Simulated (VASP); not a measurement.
# KI: ion-clamped dielectric tensor

KI, Fm-3m (no. 225), 2 atoms in the cell. HSE06, ion-clamped dielectric tensor and Born charges; PAW potentials I, K_sv (PBE set).

Geometry: relaxed with PBEsol.

## Input

INCAR:
```
  PREC = Accurate
  ENCUT = 420
  EDIFF = 1E-7
  ISMEAR = 0
  SIGMA = 0.02
  LREAL = False
  LASPH = True
  ALGO = All
  NELM = 120
  LWAVE = False
  LCHARG = False
  GGA = PE
  LHFCALC = True
  HFSCREEN = 0.2
  PRECFOCK = Normal
  LCALCEPS = True
  KPAR = 1
  EFIELD_PEAD = 3*0.01
```

KPOINTS:
```
Automatic mesh
0
Gamma
  4 4 4
  0 0 0
```

POSCAR:
```
KI
1.0
    0.0000000000      3.5075268159      3.5075268159
    3.5075268159      0.0000000000      3.5075268159
    3.5075268159      3.5075268159      0.0000000000
I K
1 1
Direct
    0.5000000000      0.5000000000      0.5000000000
    0.0000000000      0.0000000000      0.0000000000
```

Commands:
```
cat potpaw_PBE.64/I/POTCAR potpaw_PBE.64/K_sv/POTCAR > POTCAR
mpirun -np 8 vasp_std > vasp.out
```

## Result

- Ion-clamped dielectric constant, mean: 2.73
- Refractive index at zero frequency, mean: 1.65

Ion-clamped dielectric tensor:

|  | x | y | z |
|---|---|---|---|
| x | 2.73 | -0.00 | 0.00 |
| y | 0.00 | 2.73 | 0.00 |
| z | -0.00 | -0.00 | 2.73 |

Born effective charges (e):

| atom | xx | yy | zz | largest off-diagonal |
|---|---|---|---|---|
| I1 | -1.21 | -1.21 | -1.21 | 0.00 |
| K2 | 1.21 | 1.21 | 1.21 | 0.00 |

Limits: the cell was relaxed beforehand at a higher cutoff and on a dense mesh; whether these settings would do for relaxing it wasn't tried.

VASP 6.6.1 took 915 s on 8 cores (Intel Xeon 6975P-C (Granite Rapids)), a shared host.
